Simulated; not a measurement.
# Structure relaxation of Ta₃Se

Theory: DFT r2SCAN, scalar-relativistic, plane waves, PAW. Cutoff 500 eV, Γ-centred k mesh, Gaussian smearing, no spin polarisation in the final step.

A relaxed cell is given with its space group left out.

```xyz
8
Lattice="5.7494 0.0000 0.0000 -2.8747 4.9791 0.0000 0.0000 0.0000 4.9044" Properties=species:S:1:pos:R:3 pbc="T T T"
Ta    2.8747    3.3822    1.2261
Ta   -1.4917    4.1807    3.6783
Ta    1.3830    0.7985    1.2261
Ta    0.0000    1.5969    3.6783
Ta    4.3664    0.7985    1.2261
Ta    1.4917    4.1807    3.6783
Se    0.0000    3.3194    1.2261
Se    2.8747    1.6597    3.6783
```

Formation energies are uncorrected and refer to the elements' standard structures at the same level.

Problem. What space group does it have?

Solution. P6_3/mmc (No. 194). Conventional cell: a = 5.749 Å, c = 4.904 Å. Around Ta lie 8 Ta at 2.77–2.98 Å and 4 Se at 2.88–3.00 Å; around Se lie 12 Ta at 2.88–3.00 Å.

Problem. How far does it lie from the elements in energy?

Solution. 0.22 eV/atom.

Problem. Is it a metal?

Solution. Yes, bands cross the Fermi level on the 12×12×8 mesh.

The final run used a 12×12×8 mesh on its 8-atom cell and 0.10 eV smearing. For metals, differences of a few meV/atom aren't resolved. Spin–orbit coupling is left out. The cell came from a trial start, so Ta₃Se may not exist in this structure.

Cost: 4 runs of about 18 core-minutes in all, on Arm Neoverse N1 (shared hosts).